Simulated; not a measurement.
Input and command of a plane-wave DFT calculation:

```yaml
crystal:
  lattice:
    - [0.0, 4.3332404015, 4.3332404015]
    - [4.3332404015, 0.0, 4.3332404015]
    - [4.3332404015, 4.3332404015, 0.0]
  atoms:
    - { symbol: Cs, position: [0.5, 0.5, 0.5] }
    - { symbol: Cs, position: [0.25, 0.25, 0.25] }
    - { symbol: Cs, position: [0.75, 0.75, 0.75] }
    - { symbol: H, position: [0.0, 0.0, 0.0] }
basis:
  ecutwfc: 420
kpoints:
  mp_grid: { grid: [4, 4, 4] }
hamiltonian:
  xc: pbe
scf:
  occupations: { method: gaussian, width: 0.1 }
  lower_state_search: "off"
output:
  forces: true
  stress: true
  eigenvalues: true
```

```bash
dft run input.yaml --threads 1 --pin off --max-ram 2560MiB --backend cpu --events-out ev --progress --plain --runs-dir out
```

Processor: Arm Neoverse V1, 1 thread, on a host shared with other jobs.

**Question.** How long does it run, and how much memory does it take?

**Answer.** About 1.9 s on 1 thread of Arm Neoverse V1 (shared host), peak memory 0.38 GiB. It solves 18 bands at 8 k points (the mesh reduced by the symmetry that the task leaves, which can be less than the crystal's) with about 3143 plane waves, in 7 SCF iterations.
